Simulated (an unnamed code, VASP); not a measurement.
# Ni: VASP beside the unnamed code

INCAR

```
SYSTEM = Ni
ALGO = Normal
EDIFF = 1E-6
ENCUT = 520
GGA = PE
ISIF = 2
ISMEAR = -1
LASPH = .True.
LCHARG = .False.
LREAL = .False.
LWAVE = .False.
NBANDS = 17
NELM = 80
PREC = Accurate
SIGMA = 0.1
```

KPOINTS

```
k-points
0
Gamma
  12 12 12
  0 0 0
```

POSCAR

```
Ni
1.0
    0.0000000000      2.5140443697      2.5140443697
    2.5140443697      0.0000000000      2.5140443697
    2.5140443697      2.5140443697      0.0000000000
Ni
2
Direct
    0.1250000000      0.1250000000      0.1250000000
    0.8750000000      0.8750000000      0.8750000000
```

Input for the unnamed code:

```yaml
crystal:
  lattice:
    - [0.0, 2.5140443697, 2.5140443697]
    - [2.5140443697, 0.0, 2.5140443697]
    - [2.5140443697, 2.5140443697, 0.0]
  atoms:
    - { symbol: Ni, position: [0.125, 0.125, 0.125] }
    - { symbol: Ni, position: [0.875, 0.875, 0.875] }
hamiltonian:
  xc: pbe
  pseudopotentials:
    kind: paw
    paw:
      Ni: "pseudopotentials/Ni.paw"
basis:
  ecutwfc: 420
  fft_grid_basis: typed
kpoints:
  mp_grid: { grid: [12, 12, 12], shift: [0, 0, 0] }
magnetization:
  spin_polarized: false
scf:
  occupations: { method: fermi_dirac, width: 0.1 }
  lower_state_search: "off"
output:
  stress: true
  write_density: true
  write_potential: true
  elf: true
  volumetric_format: npy
```

Alike in both runs: task single point; functional PBE; k mesh 12 × 12 × 12; occupations fermi-dirac, width 0.1 eV; no spin polarisation.

|  | VASP | unnamed code |
| --- | --- | --- |
| version | VASP 6.6.1 | unnamed code |
| potentials or method | VASP PAW PBE potentials, release 64 (Ni) | plane waves (420 eV) with PAW, scalar-relativistic |
| plane-wave cutoff (eV) | 520 | 420 |
| valence electrons in the cell | 20 | 36 |

|  | VASP | unnamed code | unnamed code less VASP |
| --- | --- | --- | --- |
| pressure (GPa) | 4.0 | 4.1 | +0.08 |

The two sets of potentials don't hold the same shells in valence.

Caveats: the run has no spin polarisation. Spin polarisation is off, so any magnetic state and its effect on volume and gap are missing.

How long it took:

|  | VASP | unnamed code |
| --- | --- | --- |
| wall time | not given | 5.8 s |
| run on | 1 core | 1 thread |
| processor | Intel Xeon Platinum 8259CL (Skylake/Cascade Lake) | Intel Xeon Platinum 8259CL (Skylake/Cascade Lake) |
| launch command | `mpirun -np 1 vasp_std > vasp.out` | `dft run input.yaml --threads 1 --pin off --max-ram 3584MiB --backend cpu --events-out ev --progress --plain --runs-dir out` |

Each time is that of a single run on a host shared with other jobs, which can slow it. A run may also have computed things that aren't shown. The unnamed code was a development build.
